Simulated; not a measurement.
# LuN (rocksalt type): a single-point run

Aim: a sound single-point run of LuN (rocksalt type). The structure is shown as the input types it.

Computed with an electronic-structure code (DFT, PBE, all-electron LAPW, scalar-relativistic, unless a step's input says otherwise).

## Step 1: The starting structure

The structure is cubic, space group Fm-3m (No. 225). Conventional cell: a = 4.713 Å, b = 4.713 Å, c = 4.713 Å, α = 90.00°, β = 90.00°, γ = 90.00°. Around Lu (site symmetry m-3m) lie 6 N at 2.36 Å. N (site symmetry m-3m) has 6 Lu at 2.36 Å as nearest neighbours.

As a file:

```
Lu N
1.0
     0.00000    2.35674    2.35674
     2.35674    0.00000    2.35674
     2.35674    2.35674    0.00000
Lu N
1 1
Cartesian
  0.0000 0.0000 0.0000
  2.3567 2.3567 2.3567
```

## Step 2: Running it

input.yaml

```yaml
crystal:
  lattice:
    - [0.0, 2.3567391806, 2.3567391806]
    - [2.3567391806, 0.0, 2.3567391806]
    - [2.3567391806, 2.3567391806, 0.0]
  atoms:
    - { symbol: Lu, position: [0.0, 0.0, 0.0] }
    - { symbol: "N", position: [0.5, 0.5, 0.5] }
kpoints:
  mp_grid: { grid: [12, 12, 12] }
scf:
  occupationss: { method: fermi_dirac, width: 0.05 }
  max_iter: 50
hamiltonian:
  xc: pbe
  pseudopotentials: { kind: all_electron, lapw: { basis_error: 0.0005 } }
output:
  forces: true
  stress: true
  eigenvalues: true
```

The run is started by

```sh
$ dft run input.yaml --threads 1 --pin off --max-ram 2048MiB --backend cpu --events-out ev --progress --plain --runs-dir out
```

**Question.** How will this run end, and is anything wrong with its input?

Nothing was computed: the input was turned down at the start. Its message: «line 12 column 3: unknown field `occupationss`, expected one of max_iter, algorithm, n_extra_bands, self_checks, convergence, ...»

One keyword is written wrongly, so the input can't be read.

Remedy: write the keyword in its listed form.

The run behind this (2 atoms in its input) lasted 0.02 s of wall time on one thread of Intel Xeon Platinum 8488C (Sapphire Rapids). The host was shared, so the time is rough. The program was a development build.
